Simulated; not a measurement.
# Calculated with an electronic-structure code: BaZrB2O6, single run

input.yaml:

```yaml
crystal:
  lattice:
    - [2.518457, 4.362096, 0.0]
    - [-2.518457, 4.362096, 0.0]
    - [-2.518457, 1.454029, 5.479326]
  atoms:
    - { symbol: Ba, position: [0.0, 0.0, 0.0] }
    - { symbol: Zr, position: [0.5, 0.0, 0.5] }
    - { symbol: B, position: [0.7658, 0.4684, 0.2974] }
    - { symbol: B, position: [0.2342, 0.5316, 0.7026] }
    - { symbol: O, position: [0.0767, 0.2869, 0.2905] }
    - { symbol: O, position: [0.6364, 0.7862, 0.2905] }
    - { symbol: O, position: [0.5774, 0.3459, 0.2905] }
    - { symbol: O, position: [0.9233, 0.7131, 0.7095] }
    - { symbol: O, position: [0.3636, 0.2138, 0.7095] }
    - { symbol: O, position: [0.4226, 0.6541, 0.7095] }
  symmetry: { tolerance: 0.0003 }
kpoints:
  mp_grid: { grid: [8, 8, 8], shift: [0, 0, 0] }
magnetization:
  spin_polarized: false
scf:
  occupations: { method: fermi_dirac }
hamiltonian:
  pseudopotentials: { kind: paw }
  xc: rpbe
basis:
  ecutwfc: 420
output:
  forces: true
  stress: true
  eigenvalues: true
```

The command:

```bash
dft run input.yaml --threads 1 --pin off --max-ram 2560MiB --backend cpu --events-out ev --progress --plain --runs-dir out
```

Origin of the cell: a known structure type with other elements, at an estimated volume, so it need not be a known compound.

The smearing width isn't typed, so it takes its default of 0.1 eV.

Output (shortened):

```
SCF iter   1: F=—  HF=-13891.147047 eV  Δρ=3.99e-3  dr2=1.72e-2
SCF iter   2: F=—  HF=-13891.149544 eV  Δρ=2.12e-3  dr2=2.49e-3  defer=1
SCF iter   3: F=—  HF=-13891.151061 eV  Δρ=9.14e-4  dr2=9.16e-4
SCF iter   4: F=—  HF=-13891.151620 eV  Δρ=1.87e-4  dr2=6.35e-5
SCF iter   5: F=—  HF=-13891.151719 eV  Δρ=7.28e-5  dr2=6.02e-6
SCF iter   6: F=—  HF=-13891.151739 eV  Δρ=1.21e-5  dr2=1.65e-7
SCF iter   7: F=-13891.151740 eV  HF=-13891.151740 eV  Δρ=2.91e-6  dr2=1.13e-8
SCF 1 converged in 7 iterations: F = -13891.151740 eV  dr2 = 1.13e-8
SCF converged after 7 iterations
Free energy (F): -13891.151740 eV
Harris-Foulkes:  -13891.151740 eV  (|F-HF|=1.59e-8)
Internal energy: -13891.151740 eV  (E = F + TS)
E sigma→0 (E₀):  -13891.151740 eV
Fermi energy:    10.161161 eV
--- Per-component energies (eV) ---
  E_band       = -193.124011
  E_kinetic    = 1692.208121
  E_local      = -3760.604520  (includes V_loc(G=0)·N_el)
  E_nonlocal   = 437.963895
  E_hartree    = 1376.975981
  E_xc         = -850.059403
  E_vxc        = -982.073645  (∫ρ·V_xc dr)
  E_paw        = -9315.189767  (= ΣΔE_a)
  E_vpaw       = -334.588786  (= ΣTr[D̂ρ^β])
  E_aug_tail   = 0.015142  (compensation charges beyond the density's cutoff)
  E_ewald      = -3472.187056
  E_core_change = -0.274132  (= ΣΔE_core)
  E_smearing   = -0.000000  (= −TS)
  Σ components = -13891.151740   (vs F -13891.151740, Δ=0.00e0)
--- Forces (eV/Å), atoms counted from 1 ---
  atom   1  Ba     0.000000     0.000000     0.000000
  atom   2  Zr     0.000000     0.000000     0.000000
  atom   3  B      0.000000     0.000000    -0.555739
  atom   4  B     -0.000000    -0.000000     0.555739
  atom   5  O     -2.735338    -1.985306    -2.466705
  atom   6  O      3.086995    -1.376218    -2.466705
  atom   7  O     -0.351657     3.361526    -2.466704
  atom   8  O      2.735338     1.985306     2.466705
  atom   9  O     -3.086995     1.376218     2.466705
  atom  10  O      0.351657    -3.361526     2.466704
  max |Σ_I F_I| component: 1.11e-16 eV/Å
--- Stress (GPa, compression-positive) ---
       29.208195      -0.000034      -0.000000
        0.000034      29.208195       0.000000
        0.000000       0.000000      28.156342
  P = ⅓ Tr σ = 28.8576 GPa (288.576 kbar)
```

Caveats: forces of this functional can be a tenth off on datasets made under PBE; the given cell is far from equilibrium, with atoms too close or a volume far off.

It ran for 30 s on 1 thread of Arm Neoverse V2, on a shared host, peak memory 0.61 GiB, from the program's own first density.
